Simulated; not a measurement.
Mn₂VO₃: from a guess to a relaxed structure

These are results of DFT PBE, scalar-relativistic, plane waves, PAW, not measurements. Cutoff 420 eV, Gaussian smearing, Γ-centred meshes. Cell and atoms relax first on a coarse mesh, the cell is then made exact in the group found at 0.06 to 0.08 Å, and last on a converged mesh; the steps can't lower the symmetry of their start. Collinear spin, starting moments Mn 4.0 (×2); V 2.0 μB.

Recipe of this trial structure of Mn₂VO₃: species swapped into a database cell of Zr3TiCu2 (P4mm, No. 99), with O on the Zr sites, V on the Ti sites and Mn on the Cu sites. Its size is a rough estimate.

```yaml
crystal:
  lattice:
    - [2.85129, 0.00000, 0.00000]
    - [0.00000, 2.85129, 0.00000]
    - [0.00000, 0.00000, 9.95346]
  atoms:
    - { symbol: Mn, position: [0.00000, 0.00000, 0.02411] }
    - { symbol: Mn, position: [0.50000, 0.50000, 0.49128] }
    - { symbol: V, position: [0.50000, 0.50000, 0.15158] }
    - { symbol: O, position: [0.00000, 0.00000, 0.65145] }
    - { symbol: O, position: [0.00000, 0.00000, 0.32937] }
    - { symbol: O, position: [0.50000, 0.50000, 0.85221] }
```

The zero of energy is the elements' standard structures at the same level (O₂ as a molecule); no fitted shifts are applied.

Question: Where does the relaxation end?

Answer: The symmetry stays P4mm (No. 99). The volume per atom shrinks by 23.4 %, from 13.5 to 10.3 Å³. The shortest distance goes from 2.38 Å (Mn–V) to 1.93 Å (Mn–V). The ratio c/a of the conventional cell changes by a factor of 0.79. The end is written in a standard setting, so origin, axes and order of atoms can differ from the start's. Conventional cell: a = 2.821 Å, c = 7.790 Å. Mn on its first site is surrounded by 4 O at 2.00 Å and 1 O at 2.33 Å; Mn on its second site is surrounded by 1 V at 1.93 Å and 4 O at 2.06 Å; around V lie 1 Mn at 1.93 Å and 4 O at 2.05 Å; around O on its first site lie 4 Mn at 2.06 Å and 1 Mn at 2.33 Å; around O on its second site lie 4 V at 2.05 Å; 1 more site not described.

Space group P4mm (No. 99). a = 2.821 Å, b = 2.821 Å, c = 7.790 Å, α = 90.00°, β = 90.00°, γ = 90.00°
| atom | site | symmetry | x | y | z |
| --- | --- | --- | --- | --- | --- |
| Mn | 1a | 4mm | 0.0000 | 0.0000 | 0.9043 |
| Mn | 1b | 4mm | 0.5000 | 0.5000 | 0.5415 |
| V | 1b | 4mm | 0.5000 | 0.5000 | 0.2934 |
| O | 1a | 4mm | 0.0000 | 0.0000 | 0.6058 |
| O | 1a | 4mm | 0.0000 | 0.0000 | 0.2337 |
| O | 1b | 4mm | 0.5000 | 0.5000 | 0.9212 |

Question: Give its energy and gap.

Answer: The energy over the elements is −1.38 eV/atom. The gap on the 12×12×4 mesh of the 6-atom cell is 0 eV (a metal). The net moment per atom is 0.87 μB and the moment by site is Mn 3.6, 1.2; V -0.4; O 0.1 μB.

The last run used collinear spin and Gaussian smearing of 0.10 eV. In such compounds of Mn and V a zero gap at this level may well be an artefact, since no Hubbard U is applied. Another magnetic order may lie lower. A structure relaxed within its symmetry needn't be a true minimum. Another cell of the same search, in P4/mmm, lies 147 meV/atom lower, so this cell isn't the stable form at this level. Site moments count only spheres around the atoms; the net moment includes the space between them.

Cost: 4 of the runs behind this (inputs of 6 atoms; 1 unconverged or failed) lasted 1.7 to 6.5 min of wall time each, on one thread of Intel Xeon at 2.7 GHz. Launch command: `dft run input.yaml --threads 1 --pin off --max-ram 2560MiB --backend cpu --events-out ev --progress --plain --runs-dir out`. The hosts were shared with other jobs. The program was a development build.
